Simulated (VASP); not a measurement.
# Sn: interstitial Li from one void to a neighbouring one, part 3 of 4

How hard is this move in Sn: interstitial Li from one void to a neighbouring one? Both ends are relaxed first, then a band of images between them. The start is a computed cell from the Materials Project.

VASP 6.6.1, plane waves and PAW; the level of theory is named at each step.

So far. Step 2 (Relax the host): The run ended after 2 ionic steps, 0.005 eV below its first step, once forces and stress met EDIFFG = -0.02. Step 3 (Relax the start): The run ended after 16 ionic steps, 1.273 eV below its first step, once the forces on the free atoms met EDIFFG = -0.05.

### 4. Relax the end

Level of this step: PBE; plane waves and PAW (Sn, Li) (VASP).

The end state is relaxed in the same way, so that both ends share their errors.

Contents of INCAR:

```
SYSTEM = LiSn24
PREC = Normal
ENCUT = 280
EDIFF = 1E-05
NELM = 120
ISMEAR = 1
SIGMA = 0.15
LREAL = Auto
ALGO = Fast
GGA = PE
NBANDS = 66
LORBIT = 11
LWAVE = .FALSE.
LCHARG = .FALSE.
KPAR = 3
LASPH = .TRUE.
IBRION = 2
NSW = 60
ISIF = 2
EDIFFG = -0.05
POTIM = 0.4
MAXMIX = 40
ISYM = 0
```

Contents of POSCAR:

```
LiSn24
1.0
   -5.9300088626      5.9300088626      3.2243745678
    8.8950132939     -8.8950132939      4.8365618517
    5.9300088626      5.9300088626     -3.2243745678
Sn Li
24 1
Direct
   -0.0051778270     -0.0020566099      0.0009286114
    0.0016527542      0.0014793706      0.4990626676
   -0.0064568141      0.3310799197     -0.0024236328
   -0.0008393222      0.3330031542      0.5026366808
    0.0022040859      0.6676339531      0.0007496190
    0.0001384231      0.6674556948      0.5019101621
    0.4947995924     -0.0049448348      0.0013438340
    0.4956351053     -0.0031029092      0.4998218296
    0.5015764862      0.3354906683     -0.0005370437
    0.5049085117      0.3357122016      0.5009166279
    0.4938267656      0.6639661842     -0.0008310132
    0.4976768245      0.6672141995      0.5027691222
    0.3773200299      0.0852573869      0.2499204820
    0.3728070056      0.0818940223      0.7500804008
    0.3753217251      0.4185713497      0.2490484017
    0.3647801581      0.4132807788      0.7499987377
    0.3761923723      0.7486240141      0.2553368834
    0.3733858065      0.7468556732      0.7488841048
    0.8760628951      0.0838644058      0.2485596262
    0.8749211083      0.0825126847      0.7497851276
    0.8715131175      0.4137520344      0.2480362637
    0.8697153045      0.4144143396      0.7481157680
    0.8747431429      0.7515265065      0.2523672437
    0.8735815185      0.7501025661      0.7501529162
    0.1635474995      0.2480810191      0.0011931931
```

Contents of KPOINTS:

```
Automatic mesh
0
Gamma
3 2 2
0 0 0
```

PAW data sets: Sn and Li (PBE family, release 64).

On the command line:

```bash
$ mpirun -np 3 vasp_std
```

The log of the run:

```text
[banner, memory and clock lines left out]
running    3 mpi-ranks, on    1 nodes
 distrk:  each k-point on    1 cores,    3 groups
 distr:  one band on    1 cores,    1 groups

 POSCAR found type information on POSCAR SnLi
 POSCAR found :  2 types and      25 ions
 LDA part: xc-table for (Slater+PW92), standard interpolation
 [... a notice as in an earlier step ...]

 POSCAR, INCAR and KPOINTS ok, starting setup
 FFT: planning ... GRIDC
 FFT: planning ... GRID_SOFT
 FFT: planning ... GRID
 WAVECAR not read
 entering main loop
       N       E                     dE             d eps       ncg     rms          rms(c)
DAV:   1     0.247508413393E+03    0.24751E+03   -0.22714E+04  1056   0.696E+02
DAV:   2    -0.665076744784E+02   -0.31402E+03   -0.29806E+03  1236   0.126E+02
DAV:   3    -0.925487017080E+02   -0.26041E+02   -0.24598E+02  1400   0.364E+01
DAV:   4    -0.933431849562E+02   -0.79448E+00   -0.78054E+00  1280   0.611E+00
DAV:   5    -0.933632204916E+02   -0.20036E-01   -0.19986E-01  1344   0.915E-01    0.883E+00
RMM:   6    -0.920239316373E+02    0.13393E+01   -0.23794E+00  1056   0.246E+00    0.509E+00
RMM:   7    -0.918610608306E+02    0.16287E+00   -0.84335E-01  1069   0.174E+00    0.203E+00
RMM:   8    -0.918291143410E+02    0.31946E-01   -0.10170E-01  1087   0.944E-01    0.242E-01
RMM:   9    -0.918313176141E+02   -0.22033E-02   -0.34701E-02  1183   0.402E-01    0.128E-01
RMM:  10    -0.918310894941E+02    0.22812E-03   -0.31899E-03  1071   0.145E-01    0.425E-02
RMM:  11    -0.918311931877E+02   -0.10369E-03   -0.69689E-04  1139   0.688E-02    0.123E-02
RMM:  12    -0.918311977681E+02   -0.45804E-05   -0.15848E-04  1103   0.293E-02    0.561E-03
RMM:  13    -0.918311979723E+02   -0.20414E-06   -0.32789E-05   783   0.135E-02
   1 F= -.91831198E+02 E0= -.91834001E+02  d E =-.918312E+02
 curvature:   0.00 expect dE= 0.000E+00 dE for cont linesearch  0.000E+00
 trial: gam= 0.00000 g(F)=  0.734E+00 g(S)=  0.000E+00 ort = 0.000E+00 (trialstep = 0.100E+01)
 search vector abs. value=  0.734E+00
 bond charge predicted
       N       E                     dE             d eps       ncg     rms          rms(c)
DAV:   1    -0.923654910555E+02   -0.53429E+00   -0.48696E+00  1176   0.577E+00    0.708E-01
RMM:   2    -0.923950166341E+02   -0.29526E-01   -0.40292E-01  1056   0.158E+00    0.246E-01
RMM:   3    -0.923997375756E+02   -0.47209E-02   -0.60872E-02  1136   0.614E-01    0.986E-02
RMM:   4    -0.924004967495E+02   -0.75917E-03   -0.82149E-03  1138   0.235E-01    0.643E-02
RMM:   5    -0.924005268986E+02   -0.30149E-04   -0.14543E-03  1104   0.109E-01    0.212E-02
RMM:   6    -0.924005547796E+02   -0.27881E-04   -0.34940E-04  1151   0.494E-02    0.906E-03
RMM:   7    -0.924005593565E+02   -0.45769E-05   -0.57115E-05   845   0.219E-02
   2 F= -.92400559E+02 E0= -.92402911E+02  d E =-.569361E+00
[... from here on, the cycles between the ionic steps are left out ...]
   3 F= -.92740703E+02 E0= -.92742075E+02  d E =-.909505E+00
   4 F= -.92742068E+02 E0= -.92743418E+02  d E =-.910870E+00
   5 F= -.92822327E+02 E0= -.92824111E+02  d E =-.802595E-01
   6 F= -.92877496E+02 E0= -.92879814E+02  d E =-.135429E+00
   7 F= -.92922237E+02 E0= -.92925308E+02  d E =-.447405E-01
   8 F= -.92945072E+02 E0= -.92949247E+02  d E =-.675753E-01
   9 F= -.92963762E+02 E0= -.92968404E+02  d E =-.186903E-01
  10 F= -.92971234E+02 E0= -.92976281E+02  d E =-.261627E-01
  11 F= -.92981709E+02 E0= -.92986796E+02  d E =-.104740E-01
  12 F= -.92989862E+02 E0= -.92994996E+02  d E =-.186274E-01
  13 F= -.92998978E+02 E0= -.93004265E+02  d E =-.911635E-02
  14 F= -.93009509E+02 E0= -.93015024E+02  d E =-.196474E-01
  15 F= -.93001077E+02 E0= -.93006758E+02  d E =-.112152E-01
  16 F= -.93011234E+02 E0= -.93016835E+02  d E =-.213719E-01
  17 F= -.93017871E+02 E0= -.93023539E+02  d E =-.663675E-02
  18 F= -.93025502E+02 E0= -.93031255E+02  d E =-.142679E-01
  19 F= -.93029665E+02 E0= -.93035483E+02  d E =-.184315E-01
  20 F= -.93030030E+02 E0= -.93035847E+02  d E =-.187961E-01
 curvature: -20.37 expect dE=-0.417E-01 dE for cont linesearch -0.412E-04
 trial: gam= 0.20325 g(F)=  0.204E-02 g(S)=  0.000E+00 ort = 0.225E-03 (trialstep = 0.277E+01)
 search vector abs. value=  0.317E-02
 bond charge predicted
       N       E                     dE             d eps       ncg     rms          rms(c)
DAV:   1    -0.930338715967E+02   -0.38444E-02   -0.13142E-01  1152   0.938E-01    0.944E-02
RMM:   2    -0.930346678406E+02   -0.79624E-03   -0.81482E-03  1056   0.228E-01    0.111E-01
RMM:   3    -0.930346485835E+02    0.19257E-04   -0.15971E-03  1099   0.101E-01    0.310E-02
RMM:   4    -0.930346771915E+02   -0.28608E-04   -0.31250E-04  1167   0.422E-02    0.165E-02
RMM:   5    -0.930346796259E+02   -0.24344E-05   -0.46122E-05   882   0.193E-02
  21 F= -.93034680E+02 E0= -.93040566E+02  d E =-.464973E-02
 trial-energy change:   -0.004650  1 .order   -0.004622   -0.005794   -0.003450
 step:   6.8510(harm=  6.8510)  dis= 0.01780  next Energy=   -93.037190 (dE=-0.716E-02)
 reached required accuracy - stopping structural energy minimisation
```

Wall time 4.9 min (3 MPI ranks of AMD EPYC 9R45, shared host); peak memory 1.1 GiB; 14 min of CPU time.

Parts of OUTCAR (step 4):

```text
 Found      8 irreducible k-points:

   NELECT =      97.0000    total number of electrons

 E-fermi :   5.0784

 k-point     1 :       0.0000    0.0000    0.0000
  band No.  band energies     occupation
    ...
     43       3.8758      2.00000
     44       3.9419      2.00000
     45       4.1090      2.00000
     46       4.2274      2.00000
     47       5.0548      1.26238
     48       5.2162     -0.02900
     49       5.2288     -0.05081
     50       5.3167     -0.04720
     51       5.3976     -0.01035
     52       5.4454     -0.00293
    ...

 k-point     2 :       0.3333    0.0000   -0.0000
  band No.  band energies     occupation
    ...
     45       4.4079      2.00000
     46       4.5103      2.00000
     47       4.8338      2.04329
     48       4.8868      2.07012
     49       5.0501      1.31337
     50       5.1542      0.25404
     51       5.2418     -0.06414
     52       5.3783     -0.01602
     53       5.5234     -0.00023
     54       5.6923     -0.00000
    ...

  Total        8.7770630      8.8248202      1.4316464      1.2082971      3.0014389      2.8897759
  in kB       20.6705664     20.7830376      3.3716222      2.8456199      7.0685880      6.8056141
  external PRESSURE =      14.9417421 kB  Pullay stress =       0.0000000 kB

 POSITION                                       TOTAL-FORCE (eV/Angst)
 -----------------------------------------------------------------------------------
      8.67507      2.94606      4.61807        -0.001448      0.013640     -0.005760
      5.89018     -0.04086      6.38059         0.011500      0.019871      0.004350
     -2.78056      2.78749      4.78103        -0.011871      0.002184      0.020883
      5.87195      0.18157      0.00158         0.015789     -0.016129     -0.034921
     11.79274      0.03259      0.07934        -0.000406      0.007013     -0.025132
      8.94341     -2.98478      1.68731        -0.010542     -0.009604      0.016560
     -2.95840      2.99367      1.66698         0.006045     -0.005812     -0.037931
      8.92395     -3.21586      4.81403         0.038239     -0.008213      0.012362
     -0.10354      0.27170      3.42708        -0.015849     -0.011386     -0.006269
      3.00485      2.97299      1.50732        -0.024905     -0.001516     -0.016044
      2.98379     -2.93101      4.76008         0.002143     -0.013614      0.020508
      6.08432     -0.03168      3.19658        -0.003231      0.016413      0.013423
      0.00699      2.78959      0.89438        -0.017150      0.007894      0.040264
      2.99548      5.90626     -0.89512         0.026223      0.035259     -0.010447
      3.16287      0.19628      2.67486        -0.017257      0.022162      0.037721
      5.98765      3.11479      0.71024        -0.008402     -0.024424     -0.027474
      5.95031     -2.97177      4.09093         0.017942     -0.018235      0.029903
      9.00011      0.01639      2.30706         0.003186     -0.012644     -0.012006
     -3.03485      5.93274      2.52720         0.025313     -0.022691      0.003094
     -0.11973      8.60190      0.61599         0.035934      0.010004     -0.013484
      0.13206      3.20542      4.10010        -0.008202      0.002310     -0.000762
      2.90077      5.84815      2.41517        -0.000534     -0.019788      0.006836
      2.90791     -0.05461      5.75189        -0.013079     -0.005381      0.007945
      5.81879      2.95826      3.83961        -0.019699      0.020694     -0.025821
      7.18178      4.66986     -1.58247        -0.029739      0.011994      0.002204
 -----------------------------------------------------------------------------------
    total drift:                                0.020104      0.028321      0.004503

  FREE ENERGIE OF THE ION-ELECTRON SYSTEM (eV)
  ---------------------------------------------------
  free  energy   TOTEN  =       -93.0346796259 eV

  energy  without entropy=      -93.0523377067  energy(sigma->0) =      -93.04056565

 total charge
# of ion       s       p       d       tot
------------------------------------------
    1        1.480   1.454   0.097   3.030
    2        1.476   1.437   0.098   3.010
    3        1.489   1.416   0.093   2.998
    4        1.474   1.435   0.099   3.008
    5        1.471   1.453   0.103   3.027
    6        1.479   1.429   0.105   3.013
    7        1.475   1.439   0.101   3.015
    8        1.473   1.442   0.104   3.020
    9        1.486   1.426   0.095   3.006
   10        1.477   1.426   0.101   3.004
   11        1.471   1.456   0.104   3.031
   12        1.474   1.452   0.108   3.034
   13        1.475   1.433   0.102   3.010
   14        1.486   1.380   0.095   2.960
   15        1.486   1.436   0.094   3.015
   16        1.476   1.439   0.098   3.014
   17        1.478   1.421   0.101   3.000
   18        1.476   1.452   0.106   3.034
   19        1.484   1.390   0.092   2.966
   20        1.491   1.417   0.094   3.002
   21        1.478   1.446   0.107   3.032
   22        1.471   1.445   0.105   3.021
   23        1.475   1.441   0.106   3.022
   24        1.473   1.456   0.107   3.035
   25        0.130   0.229   0.000   0.359
--------------------------------------------------
tot         35.604  34.651   2.414  72.668

[... 6 parts as in an earlier step ...]

[... 6 further parts left out ...]
```

The steps of the relaxation:

| step | energy less that of the first step (eV) | largest force (eV/Å) |
| --- | --- | --- |
| 1 | 0.0000 | 2.6405 |
| 2 | -0.5694 | 1.3955 |
| 3 | -0.9095 | 0.6211 |
| 4 | -0.9109 | 0.5761 |
| 5 | -0.9911 | 0.4008 |
| 6 | -1.0463 | 0.3941 |
| 7 | -1.0910 | 0.2582 |
| 8 | -1.1139 | 0.2329 |
| 9 | -1.1326 | 0.1187 |
| 10 | -1.1400 | 0.1445 |
| 11 | -1.1505 | 0.0941 |
| 12 | -1.1587 | 0.1641 |
| 13 | -1.1678 | 0.1047 |
| 14 | -1.1783 | 0.1071 |
| 15 | -1.1699 | 0.3178 |
| 16 | -1.1800 | 0.1543 |
| 17 | -1.1867 | 0.1289 |
| 18 | -1.1943 | 0.0868 |
| 19 | -1.1985 | 0.0783 |
| 20 | -1.1988 | 0.0657 |
| 21 | -1.2035 | 0.0470 |

The atoms that moved most (Å):

| atom | dx | dy | dz | length |
| --- | --- | --- | --- | --- |
| Sn15 | 0.188 | 0.217 | 0.243 | 0.377 |
| Sn20 | -0.112 | -0.299 | -0.187 | 0.369 |
| Sn9 | -0.110 | 0.285 | 0.185 | 0.357 |
| Sn1 | -0.238 | -0.012 | -0.189 | 0.304 |
| Sn21 | 0.149 | 0.247 | 0.089 | 0.302 |
| Sn8 | 0.032 | -0.252 | 0.006 | 0.254 |
| Sn3 | 0.181 | -0.145 | -0.032 | 0.234 |
| Sn24 | -0.121 | 0.002 | -0.186 | 0.222 |

Final coordinates:

```
Sn Li
1.0
    -5.93001    5.93001    3.22437
     8.89501   -8.89501    4.83656
     5.93001    5.93001   -3.22437
Sn Li
24 1
Direct
  0.96452 0.96505 0.97986
  0.98599 0.99072 0.49320
  0.97642 0.33796 0.00058
  0.01556 0.33023 0.51041
  0.01505 0.67109 0.99707
  0.00998 0.67715 0.50241
  0.51091 0.00604 0.00297
  0.47536 0.99930 0.48129
  0.55434 0.34847 0.01418
  0.48441 0.32473 0.50403
  0.49101 0.65982 0.00445
  0.49302 0.67247 0.51034
  0.37390 0.09285 0.23580
  0.35919 0.07584 0.75057
  0.43134 0.45431 0.28323
  0.37277 0.41000 0.76749
  0.38381 0.75739 0.25114
  0.35913 0.74441 0.76024
  0.89212 0.09067 0.24434
  0.82081 0.05695 0.71519
  0.90607 0.43129 0.28141
  0.86762 0.41273 0.73768
  0.88733 0.75808 0.24058
  0.84484 0.72402 0.74005
  0.14836 0.24010 0.99929
```

This step gave:

* electronic cycles: 138
* free energy (TOTEN): -93.0347 eV
* energy at zero smearing: -93.0406 eV
* Fermi energy: 5.078 eV

The run ended after 21 ionic steps, 1.203 eV below its first step, once the forces on the free atoms met EDIFFG = -0.05.

(Part 3 of 4 ends here.)

[Lines on the potential files, build, host, timing and source positions are cut from VASP's logs without a mark.]

[Logs are printed without paths, hosts, clocks, repeated set-up lines and the standing remarks that a program may print on its own settings, such as how far it seeks lower states.]

[Hosts, paths, dates, database ids (printed as entryN), source tags and the programs' standing remarks are cut or masked in the printed files.]

[Runs that stopped without an error message from VASP are left out.]
